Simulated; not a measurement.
## YbZn$_{2}$Sb$_{2}$, a known structure type with other elements, at an estimated volume

```xyz
5
Lattice="4.5940 0.0000 0.0000 -2.2970 3.9785 0.0000 0.0000 0.0000 7.4492" Properties=species:S:1:pos:R:3 pbc="T T T"
Sb    2.2972    1.3260    1.8272
Sb   -0.0002    2.6525    5.6220
Yb    0.0000    0.0000    0.0000
Zn    2.2972    1.3260    4.7056
Zn   -0.0002    2.6525    2.7435
```

Method: r2SCAN, with U_eff = 4.88 eV on Yb f (atomic projectors), no spin polarisation; PAW, plane waves to 500 eV, 5×5×3 Γ-centred mesh, fermi-dirac occupations (width 0.1 eV), atoms fixed.

Task: How is the charge shared?

Result: Bader charges in e: Yb +1.37, Zn +0.40, Sb -1.08. In the mean Yb gives up most and Sb takes most.

Task: What do density and ELF say about some of the short contacts?

Result: Sb–Zn at 2.81 Å: least valence density 0.28 e/Å³ and ELF 0.45 there. Sb–Yb at 3.22 Å: least valence density 0.15 e/Å³ and ELF 0.13 there. Zn–Zn at 3.30 Å: least valence density 0.10 e/Å³ and ELF 0.22 there. Both are smooth PAW fields, read partly inside the augmentation spheres.

Task: Which atom feels the largest force, and which way?

Result: The largest is on Sb1 (and as large on other atoms): 0.71 eV/Å, components (0.00, 0.00, 0.71). It makes 71° with the line to a nearest neighbour, Zn5 at 2.81 Å.

Task: Metal or insulator?

Result: It is a semimetal on this mesh, with about 0.081 states/eV a cell as the mean within 0.25 eV of the Fermi level, mostly Sb p (59 %) and Zn s (18 %).

Task: Is the cell too large or too small?

Result: The pressure is -3.8 GPa (compression positive), so with the atoms held at these fractions the cell would first shrink.

Origin: a known structure type with other elements, at an estimated volume, so it need not be a known compound. Caveats: no spin polarisation, so a magnetic state may lie lower; the k mesh is coarse if the cell is a metal.

The run behind this (5 atoms in its input) took 59 s (wall time) on one thread (processor not recorded). The program was a development build.
